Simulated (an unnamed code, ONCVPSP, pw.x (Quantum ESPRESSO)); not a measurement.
## Ta (Z = 73): does the ONCV potential hold in the solid?

ONCVPSP 4.0.1.1 (patched build) input, shortened (lines: element, Z, core and valence counts, functional; n l f; lmax; l rc ep ncon nbas qcut; lloc lpopt rc5 dvloc0; l nproj debl; icmod fcfact rcfact), PBE, scalar-relativistic:

```
  Ta 73.00   10    4        4      upf
    1    0    2.00
    2    0    2.00
    2    1    6.00
    3    0    2.00
    3    1    6.00
    3    2   10.00
    4    0    2.00
    4    1    6.00
    4    2   10.00
    4    3   14.00
    5    0    2.00
    5    1    6.00
    5    2    3.50
    6    0    1.50
    2
    0    1.65    0.00    4    8    5.60
    1    1.55    0.00    4    8    8.80
    2    3.10    0.00    5   10    6.10
    4    5    1.40    0.00
    0    2    1.10
    1    1    1.70
    2    2    3.50
    0    0.00    0.00
```

Atomic tests: cutoffs needed: 27 Ha and 57 Ha (the cutoffs (Ha) at which the residual kinetic energy of the hardest occupied pseudo-wave falls to 1 and 0.1 mHa per electron); ghost test: no bound ghost flagged; GHOST(+) flagged for s at 169.5 eV; largest excitation error: +39 meV (all-electron minus pseudo) for 5s2 5p6 5d3 6s0 6p1, out of 4 test configurations.

Crystal test: bcc Ta in pw.x 7.5, no spin, 14³ k-points, Fermi–Dirac smearing 0.01 Ry, cutoffs 135/540 Ry. The reference is all-electron LAPW (unnamed code) with the same functional, mesh and smearing; V0 and B0 come from Birch–Murnaghan fits to the pressures at five volumes. Errors are pseudo minus all-electron; Δ is the rms difference of the E(V) curves that follow from these fits, minima aligned, over ±6 % about the mean V0. Mesh and smearing are coarse, so the numbers serve the comparison and aren't converged zero-temperature values; the lattice is a test structure that the element need not adopt.

All-electron: a0 = 3.321 Å (V0 = 18.31 Å³/atom), B0 = 193.2 GPa.

**Question.** How far does the potential miss the all-electron equation of state?

**Answer.** mean pressure error (GPa): -2.42; a0 (Å): 3.307; a0 error (%): -0.41; B0 error (%): -0.2; Δ (meV/atom): 9.5. The largest radius (3.10 bohr) exceeds half the bond length (2.71 bohr), so the spheres overlap, which is one possible source of error among others.

```json
{"V (Å³/atom)": "17.282", "P all-electron (GPa)": "12.43", "P pseudo (GPa)": "9.49"}
{"V (Å³/atom)": "17.737", "P all-electron (GPa)": "6.48", "P pseudo (GPa)": "3.84"}
{"V (Å³/atom)": "18.192", "P all-electron (GPa)": "1.22", "P pseudo (GPa)": "-1.17"}
{"V (Å³/atom)": "18.647", "P all-electron (GPa)": "-3.44", "P pseudo (GPa)": "-5.60"}
{"V (Å³/atom)": "19.102", "P all-electron (GPa)": "-7.57", "P pseudo (GPa)": "-9.55"}
```

**Question.** At the middle volume, how do free energy and pressure move when the wave cutoff is lowered (ecutrho kept at four times it)?

**Answer.**

```json
{"cutoff (Ry)": "61", "shift of F (meV/atom)": "+47.0", "shift of P (GPa)": "-2.57"}
{"cutoff (Ry)": "81", "shift of F (meV/atom)": "+9.9", "shift of P (GPa)": "-0.05"}
{"cutoff (Ry)": "108", "shift of F (meV/atom)": "+6.5", "shift of P (GPa)": "-0.06"}
```

The run at the middle volume (104 k-points, 7 iterations) took about 2.6 min on one core of a shared host (Neoverse-N1, 64 threads, 124 GiB, load 60).
